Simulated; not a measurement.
Structure search for In2SbAs

Level of theory: DFT PBE, scalar-relativistic, plane waves, PAW. All cells share a 420 eV cutoff and Γ-centred k meshes spaced at most about 0.3 Å⁻¹ (about 0.25 or finer for metals, 2π included). No spin polarisation.

The zero of energy is the elements' standard structures at the same level; no fitted shifts are applied.

Temperature and zero-point effects are left out. Larger cells and other orderings weren't all tried, so the list isn't exhaustive. For metals, differences of a few meV/atom aren't resolved. These runs have no spin–orbit coupling, which can matter for Sb. The zero gap of P-4m2, R3m, P3m1 may come from the functional, which often closes small gaps. The reference form of As is held partly by dispersion forces, which this level lacks.

Invented guesses and database cells were relaxed alike, and ends that match in structure were merged. ΔE counts from the first row. Coordination counts As or Sb atoms around In (for each partner element, those within 1.25 times its shortest distance or 1.15 times the sum of covalent radii, where it is the nearest in units of that sum or under 1.3; a plus sign parts groups by distance over the sum of covalent radii; a slash parts the counts of unlike sites). The ends were matched against large subsets of the Crystallography Open Database and the Materials Project, so a missing match doesn't prove that a structure is unreported.

| # | reached from | type and space group | atoms | Å³/atom | coordination | ΔE (meV/atom) | gap on mesh (eV) | in databases |
| --- | --- | --- | --- | --- | --- | --- | --- | --- |
| 1 | Sb and As ordered on zinc blende sites | P-4m2 (No. 115) | 4 | 33.0 | In 4 | 0 | 0.00 | no match |
| 2 | a Materials Project cell | R3m (No. 160) | 4 | 33.0 | In 4 | 3 | 0.00 | Materials Project |
| 3 | Sb and As ordered on wurtzite sites | P3m1 (No. 156) | 4 | 33.0 | In 4 | 13 | 0.00 | no match |
| 4 | random cell | I4mm (No. 107) | 4 | 27.7 | In 4 | 213 | 0.00 | no match |
| 5 | As/Sb ordered on a cell of InSb | Amm2 (No. 38) | 4 | 27.7 | In 2 | 219 | 0.00 | no match |
| 6 | random cell | Amm2 (No. 38) | 4 | 29.4 | In 4+1 | 274 | 0.00 | no match |
| 7 | random cell | P-6m2 (No. 187) | 4 | 36.5 | In 2/6 | 595 | 0.00 | no match |

The first two are tied within the noise. The first: Space group P-4m2 (No. 115), tetragonal, a = 4.533 Å, c = 6.417 Å. Around In lie 2 As at 2.72 Å and 2 Sb at 2.84 Å; Sb is surrounded by 4 In at 2.84 Å; As is surrounded by 4 In at 2.72 Å. Its energy over the elements is −0.16 eV/atom. A negative formation energy is needed for stability but isn't enough: competing phases decide. It is an invented cell; the lowest one relaxed from a database has Sb and As ordered on zinc blende sites, space group R3m (No. 160) and lies 3 meV/atom higher.

```
In Sb As
1.0
     4.53261    0.00000    0.00000
     0.00000    4.53261    0.00000
     0.00000    0.00000    6.41732
In Sb As
2 1 1
Direct
  0.50000 0.00000 0.76646
  0.00000 0.50000 0.23354
  0.00000 0.00000 0.50000
  0.50000 0.50000 0.00000
```

The second: Space group R3m (No. 160), trigonal, a = 4.536 Å, c = 22.239 Å. In on its first site has 1 As at 2.68 Å and 3 Sb at 2.82 Å; around In on its second site lie 3 As at 2.74 Å and 1 Sb at 2.87 Å; around Sb lie 4 In at 2.82–2.87 Å; around As lie 4 In at 2.68–2.74 Å. Counting As or Sb atoms around In, the first and the second both have In 4. Shaken at random and relaxed again, row 3 came back. Cells without such a test can be saddle points. Some candidate types were left out of the draw beforehand, so a known form may be missing.
